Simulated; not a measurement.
This trial cell of Be4TeSe3 was written down by chemical analogy (P-4m2, No. 115). Its size is a guess.

```cif
data_structure
_symmetry_space_group_name_H-M 'P 1'
_symmetry_Int_Tables_number 1
_cell_length_a 3.6900
_cell_length_b 3.6900
_cell_length_c 10.4200
_cell_angle_alpha 90.000
_cell_angle_beta 90.000
_cell_angle_gamma 90.000
_cell_volume 141.88
loop_
_atom_site_label
_atom_site_type_symbol
_atom_site_fract_x
_atom_site_fract_y
_atom_site_fract_z
_atom_site_occupancy
Be1 Be 0.50000 0.00000 0.38000 1
Be2 Be 0.00000 0.50000 0.62000 1
Be3 Be 0.00000 0.50000 0.13700 1
Be4 Be 0.50000 0.00000 0.86300 1
Te1 Te 0.00000 0.00000 0.00000 1
Se1 Se 0.50000 0.50000 0.26000 1
Se2 Se 0.00000 0.00000 0.50000 1
Se3 Se 0.50000 0.50000 0.74000 1
```

Theory: DFT PBE, scalar-relativistic, plane waves, PAW. Cutoff 420 eV, Gaussian smearing, Γ-centred meshes. Cell and atoms relax first on a coarse mesh, the cell is then made exact in the group found at 0.06 to 0.08 Å, and last on a converged mesh; the steps can't lower the symmetry of their start. No spin polarisation.

A guess keeps its type if space group and coordination stay and the shape of the cell changes little (axis ratios within about 15 %, angles within 6°); the volume may change.

Question: Will the relaxed cell still be of the starting type?

Answer: It keeps its type. The symmetry stays P-4m2 (No. 115). The volume per atom grows by 5.1 %, from 17.7 to 18.6 Å³. The shortest distance goes from 2.23 Å (Be–Se) to 2.26 Å (Be–Se). The ratio c/a of the conventional cell changes by a factor of 1.00. Counting neighbours within 15 % of an atom's shortest distance, the start has Be 4, Se 4, Te 4 and the end Be 4, Se 4, Te 4.

Formation energies are uncorrected and refer to the elements' standard structures at the same level.

Question: At what energy does it end?

Answer: −0.660 eV/atom. A negative formation energy is needed for stability but isn't enough: competing phases decide.

The last run used an 8×8×4 mesh (in the run's order of axes) for its 8-atom cell and Gaussian smearing of 0.02 eV. These runs have no spin–orbit coupling, which can matter for Te. The reference forms of Se and Te are held partly by dispersion forces, which this level lacks. A later test with randomly moved atoms came back to the same energy, though modes that don't fit the test's cell weren't probed.

Run times: of two of the runs behind this (PBE cell relaxation; inputs of 8 atoms), the shorter took 16 s of wall time and the longer 2.2 min, on one thread of Intel Xeon Platinum 8488C (Sapphire Rapids). Launch command: `dft run input.yaml --threads 1 --pin off --max-ram 2560MiB --backend cpu --events-out ev --progress --plain --runs-dir out`. The hosts were shared with other jobs. The program was a development build.
